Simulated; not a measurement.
Kick test of a cell of Au2S

It comes from a database structure that was distorted and then relaxed.

Computed with DFT PBE, scalar-relativistic, plane waves, PAW. Settings: cutoff 420 eV, Γ-centred mesh 6×6×6 on the computed 6-atom cell, Gaussian smearing of 0.02 eV; no spin polarisation.

The cell below (6 atoms, space group Pn-3m (No. 224)) is relaxed within its symmetry.

```
S Au
1.0
     5.32860    0.00000    0.00000
     0.00000    5.32860    0.00000
     0.00000    0.00000    5.32860
S Au
2 4
Direct
  0.00000 0.00000 0.00000
  0.50000 0.50000 0.50000
  0.25000 0.25000 0.25000
  0.25000 0.75000 0.75000
  0.75000 0.75000 0.25000
  0.75000 0.25000 0.75000
```

For the test a repeat of it with 12 atoms (edges 5.33, 5.33, 10.66 Å) was strained at random (σ = 1.5 % a component), the atoms were moved at random (σ = 0.05 Å), and all was relaxed again on a coarse 4×4×2 mesh (in the run’s order of axes) with 0.10 eV smearing, with no symmetry imposed.

These runs have no spin–orbit coupling, which can matter for Au.

Q: What happens?

A: It returns, within 1 meV/atom of the unmoved cell on that mesh and with the same symmetry when read at 0.1 Å (P1 at 0.01 Å, so small strains and shifts remain). No instability shows in this cell; modes of other wave vectors, which need another repeat, aren't tested.

Wall times, where recorded: PBE single point (12 atoms), 15 s; PBE cell relaxation (2 runs, 6 to 12 atoms), 15 s to 3.1 min each. They ran on one thread of Intel Xeon at 2.7 GHz. Launch command: `dft run input.yaml --threads 1 --pin off --max-ram 2560MiB --backend cpu --events-out ev --progress --plain --runs-dir out`. Each time covers all that its run computed. The hosts were shared with other jobs. The program was a development build.
